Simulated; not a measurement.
# Energy ranking of Ti3RuO8 structures

Level of theory: DFT PBE, scalar-relativistic, plane waves, PAW. All cells share a 420 eV cutoff and Γ-centred k meshes spaced at most about 0.3 Å⁻¹ (about 0.25 or finer for metals, 2π included). Spin is collinear.

The zero of energy is the elements' standard structures at the same level (O₂ as a molecule); no fitted shifts are applied.

These are static total energies at zero pressure. The comparison covers the computed candidates alone. The k mesh leaves some 4 meV/atom of noise in the energy of each metallic cell. The magnetic state reached may not be the lowest.

Invented guesses were relaxed alike, and ends that match in structure, energy and magnetic state were merged. ΔE counts from the first row. Coordination counts O atoms around Ru and Ti (those within 1.25 times the shortest such distance or 1.15 times the sum of covalent radii, 1.27 where that leaves under three). The ends were matched against large subsets of the Crystallography Open Database and the Materials Project, so a missing match doesn't prove that a structure is unreported.

```tsv
#	reached from	type and space group	atoms	Å³/atom	coordination	ΔE (meV/atom)	gap on mesh (eV)	moments	in databases
1	Ti and Ru ordered on rutile sites	C2/m (No. 12)	12	10.7	Ti 6, Ru 6	0	0.00	parallel, 1.1 μB	no match
2	Ti and Ru ordered on rutile sites	Cmmm (No. 65)	12	10.7	Ti 6, Ru 6	1	0.00	parallel, 1.0 μB	no match
3	Ti and Ru ordered on pyrite sites	R-3 (No. 148)	12	9.8	Ti 6, Ru 6	190	0.00	parallel, 1.1 μB	no match
```

The first two are tied within the noise. The first: Space group C2/m (No. 12), monoclinic, a = 9.314 Å, b = 5.940 Å, c = 4.656 Å, β = 90.6°. Ti on a site of symmetry -1 has 6 O at 1.95–2.00 Å; Ti on a site of symmetry 2/m has 6 O at 1.96–2.01 Å and 2 Ru at 2.97 Å; Ru is surrounded by 6 O at 1.98–2.00 Å and 2 Ti at 2.97 Å; around O on a site of symmetry 1 lie 2 Ti at 1.96–2.00 Å and 1 Ru at 2.00 Å; O on a site of symmetry m is surrounded by 2 Ti at 1.97 Å and 1 Ru at 1.98 Å; 1 more site not described. Its energy over the elements is −2.47 eV/atom. It lies below the elements, which doesn't yet make it stable against other compounds or structures. An observed structure of this formula, if there is one, may be missing.

```cif
data_structure
_symmetry_space_group_name_H-M 'P 1'
_symmetry_Int_Tables_number 1
_cell_length_a 5.5236
_cell_length_b 5.5236
_cell_length_c 4.6557
_cell_angle_alpha 90.548
_cell_angle_beta 90.548
_cell_angle_gamma 65.051
_cell_volume 128.78
loop_
_atom_site_label
_atom_site_type_symbol
_atom_site_fract_x
_atom_site_fract_y
_atom_site_fract_z
_atom_site_occupancy
Ti1 Ti 0.50000 0.00000 0.00000 1
Ti2 Ti 0.00000 0.50000 0.00000 1
Ti3 Ti 0.00000 0.00000 0.50000 1
Ru1 Ru 0.50000 0.50000 0.50000 1
O1 O 0.65566 0.14673 0.69862 1
O2 O 0.14673 0.65566 0.69862 1
O3 O 0.85327 0.34434 0.30138 1
O4 O 0.34434 0.85327 0.30138 1
O5 O 0.34918 0.34918 0.19687 1
O6 O 0.84580 0.84580 0.19426 1
O7 O 0.65082 0.65082 0.80313 1
O8 O 0.15420 0.15420 0.80574 1
```

The second: Space group Cmmm (No. 65), orthorhombic, a = 6.546 Å, b = 6.623 Å, c = 5.940 Å. Ti on a site of symmetry mm2 has 6 O at 1.95–2.00 Å and 2 Ti at 2.94–3.00 Å; Ti on a site of symmetry mmm is surrounded by 6 O at 1.97–2.00 Å and 2 Ru at 2.97 Å; Ru has 6 O at 1.99–2.00 Å and 2 Ti at 2.97 Å; O on a site of symmetry 2mm is surrounded by 2 Ti at 1.97 Å and 1 Ru at 1.99 Å; 2 more sites not described. Counting O atoms around Ru and Ti, the first and the second both have Ti 6, Ru 6. Shaken at random and relaxed again, row 2 came back. Cells without such a test can be saddle points. Some structure types and database cells were kept out of the candidates from the start, so a known form may be missing.
